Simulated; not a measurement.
Computed with an electronic-structure code, DFT PBE, scalar-relativistic, plane waves, PAW. All cells share a 420 eV cutoff and Γ-centred k meshes spaced about 0.3 Å⁻¹ or finer (0.25 for metals, 2π included). Collinear spin in cells that started with moments and kept them past the coarse steps, no spin elsewhere.

These are static total energies at zero pressure. All come from trial cells, and lower structures may exist.

Question: These unrelaxed guesses for ScW are each relaxed within their symmetry. Order them by the energy at which they end, lowest first.
A.

```xyz
4
Lattice="3.1500 0.0000 0.0000 0.0000 3.1500 0.0000 0.0000 0.0000 6.8500" Properties=species:S:1:pos:R:3 pbc="T T T"
Sc    0.0000    1.5750    2.3975
Sc    1.5750    0.0000    4.4525
W     0.0000    1.5750    6.1650
W     1.5750    0.0000    0.6850
```

B.

```xyz
8
Lattice="3.2000 0.0000 0.0000 0.0000 3.2000 0.0000 0.0000 0.0000 13.6000" Properties=species:S:1:pos:R:3 pbc="T T T"
Sc    0.0000    1.6000    9.5880
Sc    1.6000    0.0000    4.0120
Sc    1.6000    0.0000    7.7520
Sc    0.0000    1.6000    5.8480
W     0.0000    1.6000   12.8520
W     1.6000    0.0000   11.3560
W     1.6000    0.0000    0.7480
W     0.0000    1.6000    2.2440
```

C.

```xyz
8
Lattice="1.6000 -2.2750 0.0000 1.6000 2.2750 0.0000 0.0000 0.0000 19.0000" Properties=species:S:1:pos:R:3 pbc="T T T"
Sc    1.6000    1.1375    5.7000
Sc    1.6000   -1.1375    8.2080
Sc    1.6000   -1.1375   13.3000
Sc    1.6000    1.1375   10.7920
W     1.6000   -1.1375   17.9550
W     1.6000    1.1375   15.8650
W     1.6000    1.1375    1.0450
W     1.6000   -1.1375    3.1350
```

Answer: B (ends in P4/nmm, 0 meV/atom), A (ends in P4/nmm, 16 meV/atom), C (ends in Cmme, 102 meV/atom). Even the lowest end lies +0.09 eV/atom against the elements.

These runs have no spin–orbit coupling, which can matter for W. Another magnetic order may lie lower. Cells relaxed within their symmetry can be saddle points. Some candidate types were left out of the draw beforehand, so a known form may be missing.

Timing: 6 of the runs behind this (PBE cell relaxation; inputs of 4 to 8 atoms) took 15 s to 11 min of wall time each (median 52 s), on one thread of Intel Xeon at 2.7 GHz. Launch command: `dft run input.yaml --threads 1 --pin off --max-ram 2560MiB --backend cpu --events-out ev --progress --plain --runs-dir out`. The hosts were shared, so the times are rough. The program was a development build.
